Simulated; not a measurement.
# Li2AlO2: a bulk modulus from differences

It was reached by relaxing an invented guess, and it needn't be the stable form of this composition.

These are results of DFT PBE, scalar-relativistic, plane waves, PAW, not measurements. Cutoff 420 eV, Γ-centred 12×12×4 mesh (5-atom cell), Gaussian smearing of 0.10 eV, no spin polarisation.

```cif
data_structure
_symmetry_space_group_name_H-M 'P-3m1'
_symmetry_Int_Tables_number 164
_cell_length_a 2.8336
_cell_length_b 2.8336
_cell_length_c 7.4710
_cell_angle_alpha 90.000
_cell_angle_beta 90.000
_cell_angle_gamma 120.000
_cell_volume 51.95
loop_
_atom_site_label
_atom_site_type_symbol
_atom_site_symmetry_multiplicity
_atom_site_Wyckoff_symbol
_atom_site_fract_x
_atom_site_fract_y
_atom_site_fract_z
_atom_site_occupancy
Li1 Li 2 d 0.66667 0.33333 0.32117 1
Al1 Al 1 a 0.00000 0.00000 0.00000 1
O1 O 2 d 0.33333 0.66667 0.13748 1
```

The cell was set to several volumes, with shape and atoms relaxed at each where symmetry leaves them free. Pressure is positive in compression, and energies count from the lowest row. No row has a gap on its mesh.

| row | V (Å³/atom) | P (GPa) | ΔE (meV/atom) |
| --- | --- | --- | --- |
| 1 | 9.144 | 12.21 | 42.9 |
| 2 | 9.455 | 8.45 | 22.9 |
| 3 | 9.767 | ? | ? |
| 4 | 10.079 | 2.43 | 2.3 |
| 5 | 10.390 | 0.01 | 0.0 |
| 6 | 10.702 | -2.01 | 2.0 |
| 7 | 11.014 | -3.77 | 7.6 |
| 8 | 11.429 | -5.71 | 20.0 |

Task: Find B = −V·ΔP/ΔV from rows 4 and 6 and from rows 1 and 2, and from the two its slope B′ and its value B0 at zero pressure.

Result: Rows 4 and 6 give −(10.079 + 10.702)/2 × (-2.01 − (2.43))/(10.702 − 10.079) = 74.1 GPa at a mean pressure of 0.21 GPa. Rows 1 and 2 give −(9.144 + 9.455)/2 × (8.45 − (12.21))/(9.455 − 9.144) = 112.4 GPa at a mean pressure of 10.33 GPa. So B′ = (112.4 − 74.1)/(10.33 − (0.21)) = 3.78 and B0 = 74.1 − 3.78 × (0.21) = 73.3 GPa. A third-order Birch–Murnaghan fit to all the energies gives B0 = 73.4 GPa and B′ = 4.1.

Task: Estimate the pressure and energy of row 3.

Result: From row 5, V0 = 10.390 × (1 + (0.01)/73.3) = 10.391 Å³/atom. Murnaghan's form P = (B0/B′)·[(V0/V)^B′ − 1] gives (73.3/3.78) × [(10.391/9.767)^3.78 − 1] = 5.11 GPa; the computed pressure is 5.21 GPa, so the estimate is off by -0.10 GPa. The work of compression from row 4, with the mean of the two pressures, gives ΔE = 2.3 + (5.11 + 2.43)/2 × (10.079 − 9.767)/160.2 × 1000 = 9.6 meV/atom (1 eV/Å³ = 160.2 GPa); the computed value is 9.7 meV/atom.

An odd number of electrons in the primitive cell allows no gap without spin; a larger cell or a magnetic state could open one. All volumes keep the k mesh of the relaxed cell. A later test with randomly moved atoms came back to the same energy, though modes that don't fit the test's cell weren't probed.

Wall time of the runs with 5 atoms in the input, where recorded: PBE cell relaxation (2 runs), 31 to 33 s each; PBE fixed-volume relaxation (7 runs), 31 to 46 s each. They ran on one thread of Intel Xeon at 2.5 GHz (Skylake/Cascade Lake). Launch command: `dft run input.yaml --threads 1 --pin off --max-ram 2560MiB --backend cpu --events-out ev --progress --plain --runs-dir out`. This isn't a like-for-like benchmark. The hosts were shared with other jobs. The program was a development build.
